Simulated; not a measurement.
# CdNiC6N6: relaxation step by step

The guess for CdNiC6N6 was made by a generator: cyanide-bridged rock-salt net of two metals, 0 guest cations a cell (Fm-3m, No. 225). The dimensions are guesses.

```
Cd Ni C N
1.0
     0.00000    5.17850    5.17850
     5.17850    0.00000    5.17850
     5.17850    5.17850    0.00000
Cd Ni C N
1 1 6 6
Direct
  0.00000 0.00000 0.00000
  0.50000 0.50000 0.50000
  0.80680 0.19320 0.19320
  0.19320 0.80680 0.19320
  0.19320 0.19320 0.80680
  0.19320 0.80680 0.80680
  0.80680 0.19320 0.80680
  0.80680 0.80680 0.19320
  0.69383 0.30617 0.30617
  0.30617 0.69383 0.30617
  0.30617 0.30617 0.69383
  0.30617 0.69383 0.69383
  0.69383 0.30617 0.69383
  0.69383 0.69383 0.30617
```

The calculation used DFT PBE, scalar-relativistic, plane waves, PAW. Cutoff 420 eV, Gaussian smearing, Γ-centred meshes. Cell and atoms relax first on a coarse mesh and then on a converged one. In between, the cell is made exact in the group found at 0.06 Å. The steps can't lower the symmetry of their start. Collinear spin, starting moments Ni 2.0 μB; they died out on the coarse mesh, so the last step has no spin.

Steps on the 4×4×4 mesh (14 atoms, 12 steps). The free energy counts from the last step; the plane-wave basis is renewed at times, which shifts energy and pressure.

```
step  ΔF (meV/atom)  V (Å³/atom)  P (GPa)  largest force component (eV/Å)
   1          257.8        19.84     7.91                           4.452
   2           83.7        21.76     1.74                           0.962
   3           26.9        22.24     0.57                           0.871
   4           55.1        21.74     3.88                           2.419
   5           11.9        22.62    -0.10                           0.160
   6           15.0        22.73     1.39                           1.462
   7           11.1        22.68     0.02                           0.043
   8           11.1        22.71     0.02                           0.001
   9            0.7        22.71     0.62                           0.009
  10            0.6        23.02     0.11                           0.041
  11            0.7        23.07    -0.02                           0.004
  12            0.0        23.07    -0.01                           0.005
```

The relaxed structure, after a last relaxation on the converged mesh:

```
Cd Ni C N
1.0
     0.00000    5.44601    5.44601
     5.44601    0.00000    5.44601
     5.44601    5.44601    0.00000
Cd Ni C N
1 1 6 6
Direct
  0.00000 0.00000 0.00000
  0.50000 0.50000 0.50000
  0.78025 0.21975 0.21975
  0.21975 0.78025 0.21975
  0.21975 0.21975 0.78025
  0.21975 0.78025 0.78025
  0.78025 0.21975 0.78025
  0.78025 0.78025 0.21975
  0.67307 0.32693 0.32693
  0.32693 0.67307 0.32693
  0.32693 0.32693 0.67307
  0.32693 0.67307 0.67307
  0.67307 0.32693 0.67307
  0.67307 0.67307 0.32693
```

The symmetry stays Fm-3m (No. 225). The volume per atom grows by 16.3 %, from 19.8 to 23.1 Å³. The shortest distance stays 1.17 Å (C–N). The energy falls by about 0.26 eV/atom (the start's value is from the coarse mesh). Cd has 6 C at 2.39 Å; Ni has 6 N at 1.89 Å; C is surrounded by 1 N at 1.17 Å and 1 Cd at 2.39 Å; around N lie 1 C at 1.17 Å and 1 Ni at 1.89 Å.

| Property | Result |
| --- | --- |
| Volume per atom | 23.07 Å³ |
| Density | 1.68 g/cm³ |
| Energy over the elements | +0.732 eV/atom |
| Gap on the 4×4×4 mesh of the 14-atom cell | 1.03 eV |

The zero of energy is the elements' standard structures at the same level (N₂ as a molecule); no fitted shifts are applied.

The last run used Gaussian smearing of 0.02 eV. Kohn–Sham gaps at this level usually fall short of measured ones. The reference form of C is held partly by dispersion forces, which this level lacks. Trial moments died out on the coarse mesh, so the last step has no spin; another magnetic start might hold. A structure relaxed within its symmetry needn't be a true minimum. In all, the 3 runs took 12 min on 1 thread of Arm Neoverse N1, on a shared host.
